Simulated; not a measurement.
# SiO: the cost of one run

Program: an electronic-structure code. Level of theory: DFT PBE+D3(BJ), scalar-relativistic, plane waves, PAW. These are calculated values, not measurements.

4 further runs of the same task are left out: 4 set aside as unsound or not needed.

### Step 1. The starting structure

The structure is monoclinic, space group P2/m (No. 10). The conventional cell has a = 4.435 Å, b = 2.675 Å, c = 21.714 Å, α = 90.00°, β = 90.00°, γ = 90.00°. Si (site symmetry m) is surrounded by 3 O at 1.83 Å. O (site symmetry m) is surrounded by 3 Si at 1.83 Å.

Structure file:

```cif
data_structure
_symmetry_space_group_name_H-M 'P2/m'
_symmetry_Int_Tables_number 10
_cell_length_a 4.4348
_cell_length_b 2.6747
_cell_length_c 21.7144
_cell_angle_alpha 90.000
_cell_angle_beta 90.000
_cell_angle_gamma 90.000
_cell_volume 257.58
loop_
_atom_site_label
_atom_site_type_symbol
_atom_site_symmetry_multiplicity
_atom_site_Wyckoff_symbol
_atom_site_fract_x
_atom_site_fract_y
_atom_site_fract_z
_atom_site_occupancy
Si1 Si 2 m 0.00000 0.00000 0.91135 1
Si2 Si 2 n 0.50000 0.50000 0.81431 1
O1 O 2 n 0.22403 0.50000 0.87699 1
O2 O 2 m 0.72403 0.00000 0.84867 1
```

This is the geometry of the first run shown, built on a cell relaxed beforehand with the same method.

### Step 2. The scan

Atoms count from 1 in the order of the input.

The upper layer of a bilayer is slid over the lower one; relaxed at each slide: nothing; the origin of the map has Si6 above Si1; the distance between the facing planes is held at 3.85 Å.

The axes are (1) slide of the upper layer along the first cell vector, from Si6 above Si1: 6 values from 0.000 to 0.833, periodic; (2) slide of the upper layer along the second cell vector, from Si6 above Si1: 6 values from 0.000 to 0.833, periodic.

Nothing else is relaxed. Points are written as (first, second).

The two vectors of the plane (Å): (4.435, 0.000, 0.000); (0.000, 2.675, 0.000).

### Step 3. Grid point (0/6, 0/6) of the map's two axes

The cell repeats along c, and a dipole correction in the vacuum removes the field between the copies.

Input file input.yaml:

```yaml
crystal:
  lattice:
    - [4.434821869, 0.0, 0.0]
    - [0.0, 2.6747403133, 0.0]
    - [0.0, 0.0, 21.7143829628]
  atoms:
    - { symbol: Si, position: [0.1679831653, 0.25, 0.3042771923] }
    - { symbol: Si, position: [0.6679831653, 0.75, 0.207235914] }
    - { symbol: O, position: [0.3920168347, 0.75, 0.2699174903] }
    - { symbol: O, position: [-0.1079831653, 0.25, 0.241595616] }
    - { symbol: Si, position: [0.6679831653, 0.75, 0.5786203082] }
    - { symbol: Si, position: [0.1679831653, 0.25, 0.4815790299] }
    - { symbol: O, position: [0.4439494959, 0.25, 0.5442606062] }
    - { symbol: O, position: [0.9439494959, 0.75, 0.5159387319] }
basis:
  ecutwfc: 420
kpoints:
  mp_grid: { grid: [6, 10, 1] }
hamiltonian:
  xc: pbe
  pseudopotentials: { kind: paw, paw: { folder: soft_1 } }
  dispersion: d3bj
scf:
  occupations: { method: gaussian, width: 0.05 }
output:
  forces: true
  eigenvalues: true
  write_density: true
  write_potential: true
  elf: true
  volumetric_format: npy
efield:
  axis: 3
  dipole_correction: true
  ramp_width: 0.04
```

Started as:

```
$ dft run input.yaml --threads 1 --pin off --max-ram 3072MiB --backend cpu --events-out ev --progress --plain --runs-dir out
```

Q: Estimate wall time and peak memory on 1 thread of Arm Neoverse V2, shared host.

About 22 s, with a peak of 0.43 GiB.
